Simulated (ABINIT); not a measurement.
Crystal: AlCl.

```xyz
2
Lattice="0.0000 2.8486 2.8486 2.8486 0.0000 2.8486 2.8486 2.8486 0.0000" Properties=species:S:1:pos:R:3 pbc="T T T"
Al    2.8486    2.8486    2.8486
Cl    0.0000    0.0000    0.0000
```

The cell was built by a generator and needn't be a form met in nature.

Base run:

* Program: ABINIT 10.8.3 (patched build)
* Functional: r2SCAN
* Potentials or basis: PseudoDojo NC SR PBE v0.5 stringent
* Cutoff: 816 eV
* k mesh: 6 × 6 × 6
* Occupations: fermi-dirac, width 0.05 eV
* Spin: no spin polarisation

Its results: band gap on the k mesh 0.34 eV, direct; pressure 5.4 GPa.

Question: After a change of settings the same cell gave: band gap on the k mesh 0.53 eV, direct; pressure 5.4 GPa. Which change was it?
A. functional from r2SCAN to LDA; potentials or basis from PseudoDojo NC SR PBE v0.5 stringent to PseudoDojo NC SR LDA v0.4.1 standard; cutoff from 816 eV to 762 eV
B. functional from r2SCAN to LDA; potentials or basis from PseudoDojo NC SR PBE v0.5 stringent to JTH PAW LDA v2.0; cutoff from 816 eV to 517 eV
C. functional from r2SCAN to PBE; cutoff from 816 eV to 680 eV

Answer: C.

Caveats: a meta-GGA on potentials with a model core is unreliable (some runs); the potentials were made for another functional, which shifts forces and pressure (some runs); the cutoff is short for stress, so the pressure is rough (some runs).

Wall time of the runs with 2 atoms in the input: PBE single point, 6.7 s on one thread of Arm Neoverse V2; LDA single point (2 runs), 4.4 to 10 s each on one thread of Arm Neoverse V1; r2SCAN single point, 92 s on one thread of Arm Neoverse V2. Launch command: `abinit run.abi > log 2>&1`. The times give a sense of scale, and aren't a controlled comparison. The hosts were shared with other jobs, which can slow a run.
